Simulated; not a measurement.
Method: DFT PBE, scalar-relativistic, plane waves, PAW. All cells share a 420 eV cutoff and Γ-centred k meshes spaced about 0.3 Å⁻¹ or finer (0.25 for metals, 2π included). These runs have no spin polarisation.

All energies are static (0 K, no zero-point motion).

Two forms of Cu2S3 were relaxed alike.

A.

```
CELL_PARAMETERS angstrom
5.62487 0.00000 0.00000
0.00000 5.62487 0.00000
0.00000 0.00000 5.62487
ATOMIC_POSITIONS crystal
Cu 0.25000 0.25000 0.25000
Cu 0.25000 0.75000 0.75000
Cu 0.75000 0.75000 0.25000
Cu 0.75000 0.25000 0.75000
S 0.00000 0.50000 0.50000
S 0.00000 0.50000 0.00000
S 0.50000 0.00000 0.50000
S 0.00000 0.00000 0.50000
S 0.50000 0.00000 0.00000
S 0.50000 0.50000 0.00000
```

B.

```
CELL_PARAMETERS angstrom
3.44269 0.00000 0.00000
-1.72135 2.98146 0.00000
0.00000 0.00000 8.15399
ATOMIC_POSITIONS crystal
Cu 0.33333 0.66667 0.31565
Cu 0.66667 0.33333 0.68435
S 0.00000 0.00000 0.50000
S 0.33333 0.66667 0.82322
S 0.66667 0.33333 0.17678
```

Question: Which form is favoured at zero pressure, and by what margin per atom?

Answer: B is lower, by 95 meV/atom. A has space group Pn-3m (No. 224), 17.8 Å³/atom and no gap on its mesh; B has space group P-3m1 (No. 164), 16.7 Å³/atom and no gap. Even the lower one lies +0.08 eV/atom against the reference forms of the elements (uncorrected), so neither is stable at this level. In A, Cu has 6 S at 2.44 Å; S has 4 Cu at 2.44 Å and 4 S at 2.81 Å. In B, around Cu lie 3 S at 2.29 Å and 3 S at 2.49 Å; S on a site of symmetry -3m is surrounded by 6 Cu at 2.49 Å; around S on a site of symmetry 3m lie 3 Cu at 2.29 Å. Both come from trial cells of a structure search, whose lowest cell (R-3m, 16.3 Å³/atom) lies 147 meV/atom below the lower of the two.

Weakly bound directions are ill-defined at this level, which has no dispersion term (P-3m1), and this can change margins and order among such cells. No Hubbard U is applied to the 3d shell of Cu. Trial moments fell under 0.15 μB along the way in Pn-3m and P-3m1; another start might hold them. Cells relaxed within their symmetry can be saddle points. Some structure types and database cells were kept out of the candidates from the start, so a known form may be missing.

Run times: 5 of the runs behind this (PBE cell relaxation; inputs of 5 to 10 atoms) took 39 s to 1.9 min of wall time each (median 73 s), on one thread of Arm Neoverse V1. Launch command: `dft run input.yaml --threads 1 --pin off --max-ram 2560MiB --backend cpu --events-out ev --progress --plain --runs-dir out`. The hosts were shared with other jobs. The program was a development build.
